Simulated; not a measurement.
These are results of an electronic-structure code, DFT PBE, scalar-relativistic, plane waves, PAW, and for the lanthanide a 4f-in-core norm-conserving potential, not measurements. Cutoff 630 eV, Γ-centred meshes of about 0.25 Å⁻¹ or finer for metals and 0.3 Å⁻¹ for insulators (2π included), Gaussian smearing. No spin polarisation.

Temperature and zero-point effects are left out.

Two forms of Dy₃C were relaxed alike.

1.

```xyz
8
Lattice="6.2784 0.0000 0.0000 -3.1392 5.4373 0.0000 0.0000 0.0000 6.1526" Properties=species:S:1:pos:R:3 pbc="T T T"
Dy    1.8816    0.0000    4.6144
Dy   -0.9408    1.6295    4.6144
Dy    2.1984    3.8078    4.6144
Dy    4.3969    0.0000    1.5381
Dy   -2.1984    3.8078    1.5381
Dy    0.9408    1.6295    1.5381
C     0.0000    0.0000    0.0000
C     0.0000    0.0000    3.0763
```

2.

```xyz
4
Lattice="-1.8086 1.8086 7.3524 1.8086 -1.8086 7.3524 1.8086 1.8086 -7.3524" Properties=species:S:1:pos:R:3 pbc="T T T"
Dy    0.0000    0.0000    2.3967
Dy    0.0000    0.0000   12.3081
Dy    0.0000    0.0000    7.3524
C     0.0000    0.0000    0.0000
```

Question: Which would you expect to be lower, and how large is the difference?

Answer: Cell 2 is lower, by 25 meV/atom. Cell 1 has space group P6_3/mcm (No. 193), 26.3 Å³/atom and no gap on its mesh; cell 2 has space group I4/mmm (No. 139), 24.0 Å³/atom and no gap. Counting Dy atoms around C (those within 1.25 times the shortest such distance or 1.15 times the sum of covalent radii, 1.27 where that leaves under three), cell 1 and cell 2 both have C 6. The denser one is the lower, and pressure would at first widen the difference. Both come from trial cells of a structure search.

For metals, differences of a few meV/atom aren't resolved. In I4/mmm an odd number of valence electrons (the lanthanide is held trivalent, its 4f shell in the core) allows no gap without spin; another valence of the lanthanide, a larger cell or a magnetic state could open one. With atoms moved at random, cell 2 came back. Cell 1 had no clear such test and can be a saddle point.

The lanthanide is trivalent by construction, without f bands, f moments or other valences.

Wall time of the runs, where recorded: PBE cell relaxation (2 runs, 4 to 8 atoms), 5.1 to 8.7 min each on one thread; PBE phonon run, 15 min on 3 threads. They ran on Arm Neoverse V1. Launch command of the longest: `dft run input.yaml --threads 3 --pin off --max-ram 8448MiB --backend cpu --events-out ev --progress --plain --runs-dir out`. The times give a sense of scale, and aren't a controlled comparison. The hosts were shared, so the times are rough. The program was a development build.
